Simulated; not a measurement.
NiO2 as a 1T monolayer, relaxed with r2SCAN: 3 runs in a PAW code, each a construction of maximally localised Wannier functions. The sheet's in-plane cell has a = 2.774 Å, b = 2.774 Å (γ = 120.0°), and its outermost atoms lie 1.88 Å apart along the normal. Ni is surrounded by 6 O at 1.86 Å; O is surrounded by 3 Ni at 1.86 Å. The calculation is non-magnetic, and the structure need not be a phase that has been made.

```
Ni O
1.0
     2.77351    0.00000    0.00000
    -1.38675    2.40193    0.00000
     0.00000    0.00000   28.15211
Ni O
1 2
Direct
  0.00000 0.00000 0.31969
  0.33333 0.66667 0.35310
  0.66667 0.33333 0.28628
```
The sheet repeats along a and b alone.

Windows count from the top of the filled bands; a dash means that no such window was set (without an outer window there is no disentanglement). Rows marked drawn have settings drawn at random (some not listed).

```
functional  SCF mesh  trial orbitals  functions   mesh  window (eV)  frozen (eV)  settings  Ω total (Å²)  Ω invariant (Å²)  largest spread (Å²)  least projectability  interpolation miss of the model's filled bands (eV, to the nearest computed level)
   PBE+SOC     9×9×1       Ni d, O p         22  9×9×1            –            –    chosen         11.97             11.76                 0.69                  0.77                                                                                   –
       PBE     9×9×1       Ni d, O p         11  7×7×1            –            –     drawn          5.95              5.84                 0.68                  0.78                                                                               0.002
```

Question: Estimate from these rows what the further settings give.

| functional | SCF mesh | trial orbitals | functions | mesh | window (eV) | frozen (eV) | settings |
| --- | --- | --- | --- | --- | --- | --- | --- |
| PBE | 9×9×1 | Ni d, O p | 11 | 9×9×1 | – | – | chosen |

Answer:
```csv
functional,SCF mesh,trial orbitals,functions,mesh,window (eV),frozen (eV),settings,Ω total (Å²),Ω invariant (Å²),largest spread (Å²),least projectability,"interpolation miss of the model's filled bands (eV, to the nearest computed level)"
PBE,9×9×1,"Ni d, O p",11,9×9×1,–,–,chosen,5.99,5.88,0.69,0.77,0.000
```

Only the levels marked +SOC include spin-orbit coupling.

Cost: 3 timed runs behind this (inputs of 3 atoms) took 2.9 to 16 s of wall time each, on one NVIDIA H100 GPU, with 2 threads of AMD EPYC 7R13 (Zen 3). The hosts were shared with other jobs. The program was a development build.
